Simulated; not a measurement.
**ZnO: a single-point run**

Wanted: a converged single-point run for ZnO, and a check of what comes out. The structure is shown as the input types it. The cell is built on a prototype (rocksalt) and needn't be the phase found in nature.

Program: an electronic-structure code. Level of theory: density functional or hybrid calculation with the settings of its input, plane waves (as first typed). These are calculated values, not measurements.

4 further runs of the same task are left out: 1 for a known fault of the program, 3 that didn't finish.

## Step 1: The structure to begin with

The structure is cubic, space group Fm-3m (No. 225). Conventional cell: a = 4.268 Å, b = 4.268 Å, c = 4.268 Å, α = 90.00°, β = 90.00°, γ = 90.00°. Zn (site symmetry m-3m) has 6 O at 2.13 Å as nearest neighbours. O (site symmetry m-3m) is surrounded by 6 Zn at 2.13 Å.

Structure file:

```cif
data_structure
_symmetry_space_group_name_H-M 'Fm-3m'
_symmetry_Int_Tables_number 225
_cell_length_a 4.2675
_cell_length_b 4.2675
_cell_length_c 4.2675
_cell_angle_alpha 90.000
_cell_angle_beta 90.000
_cell_angle_gamma 90.000
_cell_volume 77.72
loop_
_atom_site_label
_atom_site_type_symbol
_atom_site_symmetry_multiplicity
_atom_site_Wyckoff_symbol
_atom_site_fract_x
_atom_site_fract_y
_atom_site_fract_z
_atom_site_occupancy
Zn1 Zn 4 a 0.00000 0.00000 0.00000 1
O1 O 4 b 0.50000 0.00000 0.00000 1
```

## Step 2: The run

input.yaml

```yaml
crystal:
  lattice:
    - [0.0, 2.1337703963, 2.1337703963]
    - [2.1337703963, 0.0, 2.1337703963]
    - [2.1337703963, 2.1337703963, 0.0]
  atoms:
    - { symbol: Zn, position: [0.0, 0.0, 0.0] }
    - { symbol: O, position: [0.5, 0.5, 0.5] }
kpoints:
  mp_grid: { grid: [8, 8, 8] }
hamiltonian:
  xc: r2scan
scf:
  occupations: { method: fixed }
  n_extra_bands: 4
  convergence: { dr2_threshold: 1.0 }
  max_iter: 93
output:
  forces: true
  stress: true
  eigenvalues: true
```

On the command line:

```
dft run input.yaml --threads 4 --pin off --max-ram 3686MiB --backend cpu --events-out ev --progress --plain --runs-dir out
```

What happens when this is run?

The run converged and reported no error, with warnings (force scf threshold loose, stress scf threshold loose). Its log warns: «scf.convergence.dr2_threshold = 1e0 eV is looser than this run's default, which is 1e-7 eV or tighter. The error in the forces grows as the threshold's square root ...»

The threshold asked is loose, but the program put off the close and ended at dr2 = 2.1e-7, so little accuracy was lost here.

The test: delete scf.convergence.dr2_threshold (the default then holds).

Time and hardware: of two timed runs behind this (inputs of 2 atoms), the shorter took 0.74 s of wall time and the longer 0.76 s, on 4 threads of Arm Neoverse V1. For example: r2SCAN single point, 0.74 s. The hosts were shared, so the times are rough. The program was a development build.
